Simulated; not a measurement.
The calculation used DFT PBE, scalar-relativistic, plane waves, PAW. All cells share a 420 eV cutoff and Γ-centred k meshes spaced at most about 0.3 Å⁻¹ (about 0.25 or finer for metals, 2π included). Spin is collinear.

These are static total energies at zero pressure.

Question: Order these relaxed structures of BaO₃ by energy, lowest first, with the energy over the lowest of them.
A.
(parallel moments up to 1.3 μB)
```
Ba O
1.0
     4.00163    0.00000    0.00000
     0.00000    4.00163    0.00000
     0.00000    0.00000    4.00163
Ba O
1 3
Direct
  0.50000 0.50000 0.50000
  0.00000 0.50000 0.00000
  0.50000 0.00000 0.00000
  0.00000 0.00000 0.50000
```

B.
(parallel moments up to 1.3 μB)
```
Ba O
1.0
     4.06084    0.00000    0.00000
    -2.03042    3.51679    0.00000
     0.00000    0.00000    5.21020
Ba O
1 3
Direct
  0.66667 0.33333 0.50000
  0.66667 0.33333 0.00000
  0.33333 0.66667 0.77721
  0.33333 0.66667 0.22279
```

C.
(parallel moments up to 1.3 μB)
```
Ba O
1.0
     0.00000    3.15058    3.15058
     3.15058    0.00000    3.15058
     3.15058    3.15058    0.00000
Ba O
1 3
Cartesian
  3.1506 3.1506 3.1506
  1.5753 1.5753 1.5753
  4.7259 4.7259 4.7259
  0.0000 0.0000 0.0000
```

D.
(parallel moments up to 0.4 μB)
```
Ba O
1.0
     4.37352    0.00000    0.00000
     0.00000    4.37352    0.00000
     0.00000    0.00000    4.51740
Ba O
1 3
Direct
  0.00000 0.00000 0.00000
  0.00000 0.00000 0.50000
  0.50000 0.50000 0.14596
  0.50000 0.50000 0.85404
```

Answer: D (0 meV/atom), C (494 meV/atom), A (558 meV/atom), B (769 meV/atom). Forms: D P4/mmm; C BiF3 (D0_3) type, Fm-3m; A Pm-3m; B P-6m2. Counting O atoms around Ba (those within 1.25 times the shortest such distance or 1.15 times the sum of covalent radii; a plus sign parts nearer from farther groups): D has Ba 2+8; C has Ba 8+6; A has Ba 12; B has Ba 8. D holds O–O pairs (shortest 1.32 Å, as in superoxide) (bonds between like non-metal atoms; other contacts aren't counted). All come from invented guesses. The lowest form computed isn't among them: it has space group Cmmm (No. 65), 22.0 Å³/atom and lies 5 meV/atom below the best shown.

The magnetic state reached may not be the lowest. Cells relaxed within their symmetry can be saddle points. Some candidate types were left out of the draw beforehand, so a known form may be missing.
